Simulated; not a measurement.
# VAs, single run

The input file (plane waves):

```yaml
crystal:
  lattice:
    - [2.82604315, 2.82604315, 0.0]
    - [-2.82604315, 2.82604315, 0.0]
    - [0.0, 0.0, 5.65208631]
  atoms:
    - { symbol: V, position: [0.0, 0.0, 0.0], spin: -2.2 }
    - { symbol: V, position: [0.5, 0.5, 0.5], spin: -2.2 }
    - { symbol: As, position: [0.5, 0.0, 0.25], spin: 0.3 }
    - { symbol: As, position: [0.0, 0.5, 0.75], spin: 0.3 }
kpoints:
  mp_grid: { grid: [5, 5, 3], shift: [0, 0, 0] }
magnetization:
  spin_polarized: true
scf:
  occupations: { method: gaussian, width: 0.0258 }
  initial_density: { chi_scale: 0.1 }
hamiltonian:
  pseudopotentials: { kind: paw }
  xc: revpbe
  hubbard:
    sites: [{ species: V, l: d, u_eff: 5.86 }]
    projectors: all-electron-ortho-atomic
basis:
  ecutwfc: "300 eV"
output:
  forces: true
  stress: true
  eigenvalues: true
  write_density: true
  write_potential: true
  elf: true
  volumetric_format: npy
```

Run with:

```bash
dft run input.yaml --threads 1 --pin off --max-ram 2560MiB --backend cpu --events-out ev --progress --plain --runs-dir out
```

Origin of the cell: a known structure type with other elements, at an estimated volume, so it need not be a known compound.

Output (shortened):

```
Warning: basis.ecutwfc = 300 eV is below the records' recommended 420 eV, and the density's cutoff is lower with it unless basis.ecutrho_ratio is high enough to keep the records' density cuto […]
V: projections on atomic orbitals take those of the free atom [Ne] 3s2 3p6 3d3 4s2, of charge +0.00 (hamiltonian.pseudopotentials.projection_atoms); the dataset's partial waves leave at most […]
As: projections on atomic orbitals take those of the free atom [Ar] 3d10 4s2 4p3, of charge +0.00 (hamiltonian.pseudopotentials.projection_atoms); the dataset's partial waves leave at most 1. […]
Pseudopotentials: kind: paw
Pseudopotential: V, paw, valence charge 13, recommended cutoff 420 eV (normal), V.paw
Pseudopotential: As, paw, valence charge 15, recommended cutoff 420 eV (normal), As.paw
Functional definition: revPBE
  exchange = pbe_x(kappa = kappa, mu = beta*pi^2/3)
  correlation = pbe_c(beta = beta)
Crystal: 4 atoms, lattice volume = 90.281 Å³
Basis set: ecut = 300 eV, 1055 PW (Γ), exchange–correlation on 48×48×64 points (8 copies of the dense FFT grid, shifted against one another)
Bands: 37, of which v1, the nominal top of the filled ones, is band 28 counted from 1 (27 counted from 0)
[… 11 lines left out …]
Initial density: superposition of atomic densities (chi_scale 0.1, normalization cell)
Starting moments: Σ|m| = 5 μB on 4 of 4 sites
Functional: x = revpbe(κ = 1.245, μ = 0.219515), c = pbe(β = 0.066725)
SCF iter   1: F=—  HF=-15540.367062 eV  Δρ=3.27e-2  dr2=2.05e0  dr2_m=4.20e-1  M=-4.000 μB ∫|m|=5.463 μB
SCF iter   2: F=—  HF=-15541.055340 eV  Δρ=2.20e-2  dr2=9.35e-1  dr2_m=1.20e-1  M=-4.000 μB ∫|m|=6.260 μB  defer=59
SCF iter   3: F=—  HF=-15541.506192 eV  Δρ=1.80e-2  dr2=7.69e-1  dr2_m=3.00e-2  M=-4.106 μB ∫|m|=6.543 μB  defer=59
SCF iter   4: F=—  HF=-15542.034297 eV  Δρ=3.40e-2  dr2=1.71e0  dr2_m=1.49e-1  M=-4.000 μB ∫|m|=5.990 μB  defer=61
[… 12 lines left out …]
SCF iter  17: F=—  HF=-15542.748162 eV  Δρ=4.63e-5  dr2=1.47e-6  dr2_m=5.20e-7  M=-4.000 μB ∫|m|=5.461 μB  defer=55
SCF iter  18: F=—  HF=-15542.748183 eV  Δρ=3.73e-5  dr2=2.24e-6  dr2_m=1.91e-7  M=-4.000 μB ∫|m|=5.461 μB  defer=54
SCF iter  19: F=—  HF=-15542.748185 eV  Δρ=9.56e-6  dr2=1.82e-7  dr2_m=1.20e-8  M=-4.000 μB ∫|m|=5.460 μB  defer=54
SCF iter  20: F=-15542.748185 eV  HF=-15542.748185 eV  Δρ=1.41e-6  dr2=9.41e-9  dr2_m=3.40e-11  M=-4.000 μB ∫|m|=5.460 μB
an SCF along what the orbitals of the run's state read of its open shells (or to have them read: on a GPU, or by another smearing), with 14 of the crystal's symmetry operations given up (24 k […]
SCF converged after 2 iterations
Stability not told: the SCF's own minimisation came to no verdict on its close; the lowest value that the minimisation read is 3.0e-2 (residual 3.3e-4): no lower mode is shown, and none is ruled out
Magnetization: -4.0000 μB (26.0000 up, 30.0000 down)
Absolute magnetization: 6.1592 μB (∫|ρ↑−ρ↓|, with the PAW one-centre terms)
Spin contamination: 0.9563 ħ² per cell (⟨S²⟩ above its minimum at these occupations)
Per-site moments (μB) at R_I (Å): [(-2.214911, 1.009563), (-2.214911, 1.009563), (0.328903, 1.009563), (0.328903, 1.009563)]
Free energy (F): -15542.971104 eV
[… 24 lines left out …]
  atom   1  V      0.211850    -0.211850     0.340686
  atom   2  V     -0.211850     0.211850     0.340686
  atom   3  As     0.094858    -0.094858    -0.340709
  atom   4  As    -0.094858     0.094858    -0.340709
  max |Σ_I F_I| component: 4.73e-5 eV/Å
--- Stress (GPa, compression-positive) ---
       15.316379       1.000725       0.000000
        1.000725      15.316379       0.000000
        0.000000       0.000000      16.080266
  P = ⅓ Tr σ = 15.5710 GPa (155.710 kbar)
Occupation matrices written to <dir>
```

Caveats: forces of this functional can be a tenth off on datasets made under PBE; one start, so the magnetic state may not be the lowest; settings drawn outside the advised range, so the result may not be the system's; the cutoff lies below the datasets' advice; the k mesh is coarse if the cell is a metal.

The run took 110 s on 1 thread of Arm Neoverse V2, on a shared host, peak memory 0.57 GiB, from the program's own first density.
